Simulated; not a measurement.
**Run on Fe4C**

System: Fe4C, a cell derived from the structure in space group 215 by a strain and random displacements, 5 atoms in the cell.

Input (lattice in Å, positions in fractions of it)
```yaml
crystal:
  lattice:
    - [3.772027, 0.013917, 0.042848]
    - [0.013917, 3.772291, 0.013475]
    - [0.042848, 0.013475, 3.879831]
  atoms:
    - { symbol: Fe, position: [0.729938, 0.369331, 0.286286], spin: 4.0 }
    - { symbol: Fe, position: [0.158001, 0.374292, 0.793137], spin: 4.0 }
    - { symbol: Fe, position: [0.150274, 0.855782, 0.32681], spin: 4.0 }
    - { symbol: Fe, position: [0.712922, 0.818926, 0.810669], spin: 4.0 }
    - { symbol: C, position: [0.409168, 0.079068, 0.068414] }
kpoints:
  mp_grid: { grid: [3, 3, 3] }
hamiltonian:
  xc: pbe
  pseudopotentials: { kind: paw, source: dft }
scf:
  occupations: { method: fermi_dirac, width: 0.15 }
output:
  forces: true
  stress: true
magnetization:
  spin_polarized: true
```

Method: PBE, plane waves, PAW datasets (earlier set, tuned by hand).

Output, in brief

```
Plane-wave cutoff used : 844 eV
Pressure               : 5.82 GPa
Largest force          : 3.274 eV/Å on Fe3
Smearing term TS       : 78.0 meV/atom
Net moment             : 7.32 μB
Valence electrons      : 68
Irreducible k-points   : 14
```

```
atom  Fx (eV/Å)  Fy (eV/Å)  Fz (eV/Å)  moment (μB)
 Fe1     -0.795     -0.180      0.527         1.91
 Fe2      0.636     -0.198     -0.467         1.79
 Fe3     -1.545     -1.846      2.220         1.25
 Fe4     -0.348      0.266     -0.664         1.76
  C5      2.053      1.959     -1.616        -0.10
```
Site moments are counted near each atom and needn't add up to the net moment.

Stress tensor in GPa, compression positive:
```
 9.04  2.36 -8.82
 2.36  5.10 -6.63
-8.82 -6.63  3.33
```

The stress includes the program's correction for the finite plane-wave basis.

The k-mesh is coarse, so these values belong to this mesh and can lie far from the converged ones. One magnetic order was tried; another may lie lower.
